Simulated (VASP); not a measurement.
Crystal: MnCl2.

```
CELL_PARAMETERS angstrom
0.00000 3.16372 3.16372
3.16372 0.00000 3.16372
3.16372 3.16372 0.00000
ATOMIC_POSITIONS crystal
Mn 0.00000 0.00000 0.00000
Cl 0.25000 0.25000 0.25000
Cl 0.75000 0.75000 0.75000
```

The cell comes from a database or a generator and needn't be the stable form of this composition.

Base run:

```yaml
Program: VASP 6.6.1
Functional: r2SCAN
Potentials_or_basis: VASP PAW PBE potentials, release 64 (Mn_pv, Cl)
Cutoff: 520 eV
k_mesh: 5 × 5 × 5
Occupations: gaussian, width 0.05 eV
Spin: no spin polarisation
Hubbard_terms: Mn d U = 7 eV
```

Its results: band gap on the k mesh none (metal or under the smearing width); pressure -5.3 GPa.

Problem. The run is repeated on the same cell with these changes: spin from no spin polarisation to collinear spin, ferromagnetic start; hubbard terms from Mn d U = 7 eV to Mn d U = 6 eV. What comes out?

Solution. Band gap on the k mesh 3.57 eV, indirect (least direct gap 4.42 eV); pressure 2.1 GPa; net moment 5.00 μB per cell; site moments Mn +4.74; Cl +0.02 μB.

Several settings changed at once, so the effect can't be laid on one alone.

Caveats: the PAW data sets were made with another functional, which shifts forces and pressure a little; an odd number of electrons without spin polarisation forces a metal (some runs); a magnetic or distorted state may lie lower (some runs); U without spin polarisation on a metal has little footing (some runs); an odd mesh through Γ misses points on the zone boundary, where band edges often lie (some runs); a cell with one magnetic atom can't hold antiferromagnetic order, which such compounds often take (some runs).

Time and hardware: of two timed runs behind this (r2SCAN+U single point; inputs of 3 atoms), the shorter took 31 s of wall time and the longer 51 s, on one MPI rank of Intel Xeon 6975P-C (Granite Rapids). Launch command: `mpirun -np 1 vasp_std > vasp.out`. The hosts were shared with other jobs, which can slow a run.
